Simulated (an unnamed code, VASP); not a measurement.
One calculation of WS2, two programs

```
CELL_PARAMETERS angstrom
3.12363 0.00000 0.00000
-1.56182 2.70514 0.00000
0.00000 0.00000 21.34000
ATOMIC_POSITIONS crystal
S 0.66667 0.33333 0.35580
S 0.66667 0.33333 0.50310
W 0.33333 0.66667 0.42949
```

Alike in both runs: task single point; functional PBEsol; dispersion D3(BJ); k mesh 12 × 12 × 1; occupations gaussian, width 0.04 eV; no spin polarisation.

|  | VASP | unnamed code |
| --- | --- | --- |
| version | VASP 6.6.1 | unnamed code |
| potentials or method | VASP PAW PBE potentials, release 64 (S, W_sv) | scalar-relativistic, plane waves, PAW |
| plane-wave cutoff (eV) | 520 | 420 |
| valence electrons in the cell | 26 | 26 |

VASP gave:

```
gap on the k mesh at the Fermi level (eV) : 1.99
least direct gap on the mesh (eV)         : 2.04
rms of the force components (eV/Å)        : 0.022
```

Which values does the unnamed code return?

gap on the k mesh at the Fermi level (eV): 1.99; least direct gap on the mesh (eV): 2.03; rms of the force components (eV/Å): 0.014.

With one functional, cell and mesh, what is left measures potentials, basis and numerics.

Caveats: the PAW data sets were made with another functional, which shifts forces and pressure a little (VASP); spin-orbit coupling is left out, which moves the levels of the heavy elements. Expect the measured gap to be larger: semilocal functionals such as PBEsol lack the derivative discontinuity.

Run times:

- unnamed code: 1.4 s of wall time on 2 threads of an AMD EPYC 9R45 (Zen 5), started by `dft run input.yaml --threads 2 --pin off --max-ram 5120MiB --backend cpu --events-out ev --progress --plain --runs-dir out`.

Each time is that of a single run on a shared host, so it is rough. A run may also have computed things that aren't shown. The unnamed code was a development build.
